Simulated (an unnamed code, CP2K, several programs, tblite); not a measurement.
Energy against volume for an ordered 4-atom cell of BeGeSb2 on the wurtzite lattice (P3m1), at fixed shape and fractional coordinates, computed by several methods (PBE and r2SCAN, where shown, with plane waves in the unnamed code); the cell shown is that of r2SCAN. With free coordinates or axes held, a curve is too stiff, and on another method's shape its minimum isn't the method's own volume. The symmetry is P3m1 (No. 156, trigonal); conventional cell a = 4.140 Å, c = 6.860 Å, 25.46 Å³ an atom. Be has 4 Sb at 2.44–2.53 Å; Ge has 4 Sb at 2.63–2.67 Å; Sb has 1 Be at 2.53 Å and 3 Ge at 2.67 Å; Sb has 3 Be at 2.44 Å and 1 Ge at 2.63 Å. The structure was generated, not taken from experiment, and needn't be the ground state; spin polarisation is off. Energies count from each curve's lowest point; fits are third-order Birch-Murnaghan.

```xyz
4
Lattice="4.1403 0.0000 0.0000 -2.0701 3.5856 0.0000 0.0000 0.0000 6.8600" Properties=species:S:1:pos:R:3 pbc="T T T"
Be    0.0000    2.3904   -0.1540
Ge    2.0701    1.1952    3.5777
Sb    0.0000    2.3904    2.3776
Sb    2.0701    1.1952    6.2037
```

r2SCAN, on the shape of its own relaxed cell:
```tsv
V (Å³/atom)	E (meV/atom)
23.932	18.52
24.696	4.37
25.459	0.00
26.223	3.95
26.987	14.99
```
V₀ = 25.46 Å³ an atom and B₀ = 58 GPa.

PBE/SZV (CP2K), on the shape of the cell shown:
```csv
V (Å³/atom),E (meV/atom)
22.404,299.50
23.932,146.02
25.459,68.76
26.987,14.23
28.515,0.00
```
The lowest point is an end point, so the minimum isn't bracketed.

GFN1-xTB (tblite), on the shape of the cell shown, as a cluster of 72 atoms at the zone centre:

| V (Å³/atom) | E (meV/atom) |
| --- | --- |
| 22.404 | 45.05 |
| 23.932 | 0.00 |
| 25.459 | 5.08 |
| 26.987 | 44.92 |
| 28.515 | 109.02 |

V₀ = 24.49 Å³ an atom and B₀ = 73 GPa.

PBE, on the shape of its own relaxed cell:
```tsv
V (Å³/atom)	E (meV/atom)
24.398	17.42
25.176	4.17
25.955	0.00
26.734	3.54
27.512	13.64
```
V₀ = 25.97 Å³ an atom and B₀ = 53 GPa.

light PBE (260 eV, its own mesh), on the shape of the cell shown:
```csv
V (Å³/atom),E (meV/atom)
23.423,51.19
24.441,11.43
25.459,0.00
26.478,4.76
27.496,9.21
28.515,20.98
```
The points scatter about a smooth fit, as a low cutoff and a light mesh can make them, so no fit is quoted.

Wall-clock times, where recorded: PBE single point in the unnamed code (11 runs, 4 atoms), 1.3 to 3.6 s each on 2 threads; r2SCAN single point in the unnamed code (5 runs, 4 atoms), 9.3 to 11 s each on 2 threads. They ran on Arm Neoverse V1. The hosts were shared, so the times are rough. The unnamed code was a development build.
